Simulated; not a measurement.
The cell is AlB2P3 as one 6-atom ordering (Imm2) on the zincblende lattice; cell and atoms were relaxed with r2SCAN. It is orthorhombic, Imm2 (No. 44); conventional cell a = 3.387 Å, b = 10.293 Å, c = 4.932 Å, 14.33 Å³ an atom. B has 4 P at 1.99–2.03 Å; P has 3 B at 1.99–2.03 Å and 1 Al at 2.35 Å; Al has 4 P at 2.29–2.35 Å; P has 2 B at 2.00 Å and 2 Al at 2.29 Å.

```
B P Al
1.0
    -1.69331    5.14663    2.46615
     1.69331   -5.14663    2.46615
     1.69331    5.14663   -2.46615
B P Al
2 3 1
Direct
  0.67472 0.00272 0.67200
  0.33071 0.00272 0.32800
  0.46288 0.27673 0.18615
  0.09058 0.27673 0.81385
  0.68948 0.18948 0.50000
  0.00162 0.00162 0.00000
```

The questions ask for values computed with a PAW code on this geometry. The calculation is spin-unpolarised, and the structure need not be a phase that has been made.

Task: Is there a gap with PBE, and of what kind?

Result: PBE gives an indirect gap of 0.50 eV, from Γ to T; the least direct gap is 0.82 eV at X.

Task: Estimate the gap with r2SCAN on 10×10×10.

Result: With r2SCAN the valence top lies at Γ and the conduction bottom at T, 0.75 eV higher; the smallest vertical gap, at X, is 1.11 eV. The gap differs by +0.25 eV from PBE's.

Task: Estimate the gap with HSE06 on 6×6×6.

Result: The HSE06 gap is indirect, 1.16 eV (Γ to T), below the direct gap of 1.54 eV at X. The gap differs by +0.66 eV from PBE's.

Task: Roughly how does the cost of the PBE0 run (6×6×6) compare with r2SCAN's (10×10×10)?

Result: About 10 times as much (12 core-minutes against 70 core-seconds, on 4 threads of Intel(R) Xeon(R) Processor @ 2.70GHz (shared host)).
